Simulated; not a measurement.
## H started midway between two neighbours in zincblende BN, 65 atoms, charge +1

All numbers come from an electronic-structure code (PAW, plane waves, no spin–orbit coupling) at the single k point (¼, ¼, ¼) without its symmetry partners. The atoms were relaxed with PBEsol in a fixed cell; other functionals are single points on those atoms unless said otherwise. The valence top and gap of the host come from its small cell on a dense mesh, with the band extrema sought between the mesh points, lined up by the mean potential, PBEsol gap 4.30 eV, r²SCAN gap 5.01 eV. The charge correction uses an assumed dielectric constant of 7.1.

Cell: a = 7.212 Å, b = 7.212 Å, c = 7.212 Å, α = 90.00°, β = 90.00°, γ = 90.00°.

Nearest atoms after relaxation, from the placed atom (for vacancies from the middle of the vacant sites): N at 1.04 Å, B at 1.40 Å, N at 1.68 Å, B at 1.85 Å, B at 1.85 Å, N at 2.17 Å, N at 2.17 Å, B at 2.25 Å.

Chemical potentials μ are those of reference phases of the elements at zero temperature by the same functional (the usual solids, diamond for C, grey Sn, and the molecules H2, N2, O2, F2, Cl2, Br2 and S8).

```tsv
functional	E(defect) − E(host) − Σ nμ + q·E_VBM (eV)	monopole (eV)	alignment (eV)	formation energy at E_F = VBM (eV)	moment (μB)	wall time, shared host
PBEsol	1.49	0.40	-0.04	1.85	0 (no spin)	67 s on NVIDIA H100 (relaxation)
```

Problem. Estimate the formation energy and moment that r²SCAN gives on these atoms.

Solution. 1.91 eV at E_F = VBM (1.55 eV before the monopole term 0.40 eV and the alignment -0.04 eV), moment 0 (no spin).

Problem. How does the monopole term follow by hand for this cubic cell?

Solution. q²·α·e²/(4πε₀)/(2εL) with the Madelung constant α = 2.837 and e²/4πε₀ = 14.40 eV·Å: 1 × 2.837 × 14.40 / (2 × 7.1 × 7.212) = 0.40 eV.

r²SCAN one-electron levels near the gap (the ten most localised at most), from the host's valence top, not corrected for the charge's images:

| level (eV) | spin | filling | atoms sharing it | element of the atom with most weight |
| --- | --- | --- | --- | --- |
| 5.00 | both | 0.00 | 8.2 | B |

All elements are taken at their own reference at once; growth conditions shift these energies, within the limits that competing phases set.

One k point and a cell of this size can leave errors of several tenths of an eV in such numbers.
